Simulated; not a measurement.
Computed with an electronic-structure code, DFT PBE, scalar-relativistic, plane waves, PAW. All cells share a 420 eV cutoff and Γ-centred k meshes spaced about 0.3 Å⁻¹ or finer (0.25 for metals, 2π included). Collinear spin where magnetic atoms keep a moment.

Temperature and zero-point effects are left out.

Two relaxed structures of RuAuCl4:

A. (ferromagnetic moments up to 1.6 μB)

Space group P4/mmm (No. 123). a = 5.287 Å, b = 5.287 Å, c = 4.779 Å, α = 90.00°, β = 90.00°, γ = 90.00°
| atom | site | symmetry | x | y | z |
| --- | --- | --- | --- | --- | --- |
| Ru | 1b | 4/mmm | 0.0000 | 0.0000 | 0.5000 |
| Au | 1d | 4/mmm | 0.5000 | 0.5000 | 0.5000 |
| Cl | 2e | mmm. | 0.5000 | 0.0000 | 0.5000 |
| Cl | 1c | 4/mmm | 0.5000 | 0.5000 | 0.0000 |
| Cl | 1a | 4/mmm | 0.0000 | 0.0000 | 0.0000 |

B. (ferromagnetic moments up to 0.4 μB)

Space group Cmmm (No. 65). a = 8.108 Å, b = 10.421 Å, c = 3.699 Å, α = 90.00°, β = 90.00°, γ = 90.00°
| atom | site | symmetry | x | y | z |
| --- | --- | --- | --- | --- | --- |
| Ru | 2c | mmm | 0.5000 | 0.0000 | 0.5000 |
| Au | 2a | mmm | 0.0000 | 0.0000 | 0.0000 |
| Cl | 4h | 2mm | 0.2089 | 0.0000 | 0.5000 |
| Cl | 4i | m2m | 0.5000 | 0.8520 | 0.0000 |

Question: Which would you expect to be lower, and how large is the difference?

Answer: B is lower, by 0.31 eV/atom. A has space group P4/mmm (No. 123), 22.3 Å³/atom and no gap on its mesh; B has space group Cmmm (No. 65), 26.0 Å³/atom and no gap. Counting Cl atoms around Au and Ru (those within 1.25 times the shortest such distance or 1.15 times the sum of covalent radii; a plus sign parts nearer from farther groups), A has Ru 2+4, Au 2+4 and B has Ru 6, Au 4. In A, Ru has 2 Cl at 2.39 Å and 4 Cl at 2.64 Å; Au has 2 Cl at 2.39 Å and 4 Cl at 2.64 Å; Cl on a site of symmetry mmm has 2 Au at 2.64 Å and 2 Ru at 2.64 Å; 2 more sites not described. In B, around Ru lie 6 Cl at 2.36–2.41 Å; Au has 4 Cl at 2.51 Å; Cl on a site of symmetry 2mm has 1 Ru at 2.36 Å and 2 Au at 2.51 Å; 1 more site not described. Both come from trial cells of a structure search, whose lowest cell (P-1, 29.6 Å³/atom) lies 106 meV/atom below the lower of the two.

Weakly bound directions are ill-defined at this level, which has no dispersion term (Cmmm), and this can change margins and order among such cells. Spin–orbit coupling, which can matter for Au, is left out. Another magnetic order may lie lower. With atoms moved at random, B (by 106 meV/atom) fell into a lower structure. A had no clear such test and can be a saddle point. Some types were kept out of the candidates beforehand, so the set may lack a known form.

Wall-clock times, where recorded: PBE cell relaxation (3 runs, 6 atoms), 1.8 to 6.1 min each on 1 to 4 threads; PBE phonon run, 10 min on 3 threads. They ran on Intel Xeon Platinum 8559C (Emerald Rapids). Launch command of the longest: `dft run input.yaml --threads 3 --pin off --max-ram 7680MiB --backend cpu --events-out ev --progress --plain --runs-dir out`. This isn't a like-for-like benchmark. The hosts were shared with other jobs. The program was a development build.
